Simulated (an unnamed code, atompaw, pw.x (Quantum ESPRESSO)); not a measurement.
# From atom to crystal: PAW (atompaw) potential for Pt (Z = 78)

atompaw 4.2.0.5 input, output lines left out:

```
Pt 78
LDA-PW scalarrelativistic loggrid 2001 logderivrange -10 5 376
6 6 5 4 0 0
6 0 1
6 1 0
5 2 9
0 0 0
c
c
c
c
v
v
c
c
c
v
v
c
c
v
c
2
2.30 2.30 1.75 2.25
n
n
y
-0.1
n
custom polynom gramschmidtortho sinc
bessel
1.80
2.30
1.95
2.00
2.30
2.30
```

Crystal test: fcc Pt in pw.x 7.5, no spin, 14³ k-points, Fermi–Dirac smearing 0.01 Ry, cutoffs 60/600 Ry. The lattice is a test structure that the element need not adopt, and mesh and smearing are coarse.

pw.x input:

```
&control
  calculation='scf', prefix='x', pseudo_dir='./', outdir='./tmp', tstress=.true., disk_io='none'
/
&system
  ibrav=0, nat=1, ntyp=1, ecutwfc=60, ecutrho=600, nbnd=17,
  occupations='smearing', smearing='fd', degauss=0.01
/
&electrons
  conv_thr=1e-09, mixing_beta=0.4, electron_maxstep=70
/
ATOMIC_SPECIES
Pt 1.0 Pt.UPF
CELL_PARAMETERS angstrom
  0.00000000 1.94706989 1.94706989
  1.94706989 0.00000000 1.94706989
  1.94706989 1.94706989 0.00000000
ATOMIC_POSITIONS crystal
Pt 0.0000 0.0000 0.0000
K_POINTS automatic
14 14 14 0 0 0
```

```bash
pw.x < Pt.scf.in > Pt.scf.out
```

How does the run end?

It converges; the pressure is 1.51 GPa against 0.47 GPa from all-electron LAPW.  The log shows:

```
     number of Kohn-Sham states=           17
     kinetic-energy cutoff     =      60.0000  Ry
     charge density cutoff     =     600.0000  Ry
     scf convergence threshold =      1.0E-09
     Exchange-correlation= SLA PW NOGX NOGC
     number of k points=   104  Fermi-Dirac smearing, width (Ry)=  0.0100
     iteration #  1     ecut=    60.00 Ry     beta= 0.40
     total energy              =    -896.37461328 Ry
     estimated scf accuracy    <       0.06642837 Ry
     iteration #  2     ecut=    60.00 Ry     beta= 0.40
     total energy              =    -896.37947047 Ry
     estimated scf accuracy    <       0.00316493 Ry
     iteration #  3     ecut=    60.00 Ry     beta= 0.40
     total energy              =    -896.37908874 Ry
     estimated scf accuracy    <       0.00026773 Ry
     iteration #  4     ecut=    60.00 Ry     beta= 0.40
     total energy              =    -896.37916199 Ry
     estimated scf accuracy    <       0.00000711 Ry
     iteration #  5     ecut=    60.00 Ry     beta= 0.40
     total energy              =    -896.37916622 Ry
     estimated scf accuracy    <       0.00000124 Ry
     iteration #  6     ecut=    60.00 Ry     beta= 0.40
     total energy              =    -896.37916634 Ry
     estimated scf accuracy    <          5.7E-09 Ry
     iteration #  7     ecut=    60.00 Ry     beta= 0.40
     the Fermi energy is    24.6477 ev
!    total energy              =    -896.37916634 Ry
     estimated scf accuracy    <          6.1E-10 Ry
     smearing contrib. (-TS)   =      -0.00638507 Ry
     The total energy is F=E-TS. E is the sum of the following terms:
     one-electron contribution =     -45.05364100 Ry
     hartree contribution      =      34.18557824 Ry
     xc contribution           =     -22.43134331 Ry
     ewald contribution        =    -201.86493306 Ry
     one-center paw contrib.   =    -661.20844214 Ry
     convergence has been achieved in   7 iterations
          total   stress  (Ry/bohr**3)                   (kbar)     P=       15.12
     Message from routine punch:
     Nothing written, as per user request (disk_io='none')
```

One of the runs behind this, made with atompaw, needed 9.4 s of wall time on one thread of AMD EPYC 9R45. Launch command: `atompaw < Pt.input > Pt.log`. The host was shared with other jobs, which can slow a run.
